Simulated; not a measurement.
**Kick test of a cell of Si3GeC4**

The cell was found from a structure generator's guess, not taken from experiment.

Method: DFT PBE, scalar-relativistic, plane waves, PAW. Settings: cutoff 420 eV, Γ-centred mesh 12×12×4 on the computed 8-atom cell, Gaussian smearing of 0.02 eV; no spin polarisation.

The cell below (8 atoms, space group P3m1 (No. 156)) is relaxed within its symmetry.

```
Si Ge C
1.0
     3.13287    0.00000    0.00000
    -1.56643    2.71314    0.00000
     0.00000    0.00000   10.27473
Si Ge C
3 1 4
Direct
  0.66667 0.33333 0.94180
  0.33333 0.66667 0.43336
  0.00000 0.00000 0.18743
  0.00000 0.00000 0.68833
  0.66667 0.33333 0.75748
  0.33333 0.66667 0.24776
  0.00000 0.00000 0.49331
  0.00000 0.00000 0.00252
```

For the test it was strained at random (σ = 1.5 % a component), the atoms were moved at random (σ = 0.05 Å), and all was relaxed again on a coarse 6×6×2 mesh (in the run’s order of axes) with 0.10 eV smearing, with no symmetry imposed.

**Question.** Is the structure stable against such a distortion?

**Answer.** It returns, within 1 meV/atom of the unmoved cell on that mesh and with the same symmetry when read at 0.1 Å. No instability shows in this cell; modes of other wave vectors, which need another repeat, aren't tested.

Wall time of the runs with 8 atoms in the input, where recorded: PBE single point, 3.3 s; PBE cell relaxation (2 runs), 58 to 66 s each. They ran on one thread of Arm Neoverse V1. Each time covers all that its run computed. The hosts were shared with other jobs. The program was a development build.
